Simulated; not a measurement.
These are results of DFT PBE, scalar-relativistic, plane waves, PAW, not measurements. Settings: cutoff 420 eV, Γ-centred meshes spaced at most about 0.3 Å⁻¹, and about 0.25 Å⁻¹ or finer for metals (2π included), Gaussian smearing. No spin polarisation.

Temperature and zero-point effects are left out.

Two forms of GaSe3 were relaxed alike.

A. Space group Pm-3m (No. 221), cubic, a = 5.042 Å. Ga is surrounded by 6 Se at 2.52 Å; Se is surrounded by 2 Ga at 2.52 Å.

B. Space group I4/mcm (No. 140), tetragonal, a = 6.908 Å, c = 9.896 Å. Ga has 2 Se at 2.47 Å and 4 Se at 2.76 Å; Se on a site of symmetry m2m has 1 Se at 2.30 Å and 2 Ga at 2.76 Å; Se on a site of symmetry 422 is surrounded by 2 Ga at 2.47 Å.

**Question.** Which would you expect to be lower, and how large is the difference?

**Answer.** B is lower, by 0.37 eV/atom. A has the ReO3 type, space group Pm-3m (No. 221), 32.0 Å³/atom and no gap on its mesh; B has space group I4/mcm (No. 140), 29.5 Å³/atom and no gap. Counting Se atoms around Ga (those within 1.25 times the shortest such distance or 1.15 times the sum of covalent radii; a plus sign parts nearer from farther groups), A has Ga 6 and B has Ga 2+4. B holds Se–Se pairs (shortest 2.30 Å); in A the shortest Se–Se distance is 3.57 Å. The denser one is the lower, and pressure would at first widen the difference. Even the lower one lies +0.10 eV/atom against the reference forms of the elements (uncorrected), so neither is stable at this level. Both come from invented guesses.

In Pm-3m an odd number of electrons in the primitive cell allows no gap without spin; a larger cell or a magnetic state could open one. Cells relaxed within their symmetry can be saddle points.
